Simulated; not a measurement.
Level of theory: DFT PBE, scalar-relativistic, plane waves, PAW. Settings: cutoff 420 eV, Γ-centred meshes spaced at most about 0.3 Å⁻¹, and about 0.25 Å⁻¹ or finer for metals (2π included), Gaussian smearing. No spin polarisation.

Temperature and zero-point effects are left out.

Two forms of InSb₂As₃ were relaxed alike.

A.

```yaml
crystal:
  lattice:
    - [4.83934, 0.00000, 0.00000]
    - [-2.41967, 4.19099, 0.00000]
    - [0.00000, 0.00000, 9.01346]
  atoms:
    - { symbol: In, position: [0.00000, 0.00000, 0.52338] }
    - { symbol: Sb, position: [0.33333, 0.66667, 0.84134] }
    - { symbol: Sb, position: [0.33333, 0.66667, 0.16344] }
    - { symbol: As, position: [0.66667, 0.33333, 0.46001] }
    - { symbol: As, position: [0.66667, 0.33333, 0.18510] }
    - { symbol: As, position: [0.00000, 0.00000, 0.82672] }
```

B.

```yaml
crystal:
  lattice:
    - [-2.05413, 2.05413, 8.73819]
    - [2.05413, -2.05413, 8.73819]
    - [2.05413, 2.05413, -8.73819]
  atoms:
    - { symbol: In, position: [0.00000, 0.00000, 0.00000] }
    - { symbol: Sb, position: [0.66690, 0.66690, 0.00000] }
    - { symbol: Sb, position: [0.33310, 0.33310, 0.00000] }
    - { symbol: As, position: [0.16774, 0.16774, 0.00000] }
    - { symbol: As, position: [0.83226, 0.83226, 0.00000] }
    - { symbol: As, position: [0.50000, 0.50000, 0.00000] }
```

Question: Which would you expect to be lower, and how large is the difference?

Answer: B is lower, by 36 meV/atom. A has space group P3m1 (No. 156), 30.5 Å³/atom and no gap on its mesh; B has space group I4/mmm (No. 139), 24.6 Å³/atom and no gap. Counting As atoms around In and Sb (those within 1.25 times the shortest such distance or 1.15 times the sum of covalent radii), A has In 4, Sb 3 and B has In 6, Sb 6. A holds Sb–Sb pairs (shortest 2.90 Å) and As–As pairs (shortest 2.48 Å); in B the shortest Sb–Sb distance is 4.11 Å and the shortest As–As distance is 4.09 Å. The denser one is the lower, and pressure would at first widen the difference. In A, In is surrounded by 4 As at 2.73–2.85 Å; Sb on its first site is surrounded by 3 As at 2.80 Å and 1 Sb at 2.90 Å; around As on its first site lie 1 As at 2.48 Å and 3 In at 2.85 Å; 3 more sites not described. In B, around In lie 6 As at 2.90–2.93 Å; around Sb lie 6 As at 2.89–2.92 Å; As on a site of symmetry 4mm is surrounded by 5 Sb at 2.89–2.91 Å and 1 In at 2.93 Å; 1 more site not described. Both come from invented guesses. The lowest form computed isn't among them: it has space group Cm (No. 8), 26.0 Å³/atom and lies 24 meV/atom below the best shown.

Spin–orbit coupling, which can matter for Sb, is left out. Cells relaxed within their symmetry can be saddle points. Some types were kept out of the candidates beforehand, so the set may lack a known form.

The preference for B probably reflects its fully heteropolar network: In and Sb share one sublattice of a rocksalt-like arrangement and As fills the other, whereas A spends part of its bonding on As–As and Sb–Sb contacts. Because Sb and As differ little in electronegativity, such homopolar bonds cost little, which fits the modest gap of 36 meV/atom.

The Sb–As contacts of 2.89–2.92 Å in B are long for two-electron single bonds. They suggest electron-poor p bonding shared along nearly straight chains, with the Sb 5s pair stereochemically quiet. Such networks are prone to Peierls-like distortion into short and long bonds, and In in arsenides usually favours tetrahedral surroundings. Both could help a less symmetric, slightly roomier form such as the Cm one to win, though its bonding isn't given. Formal charges balance as In(III), Sb(III) and As(−III), but this doesn't guarantee a gap when the bands are broad and covalent. The ordering doesn't show stability against separation into InAs and Sb–As phases.
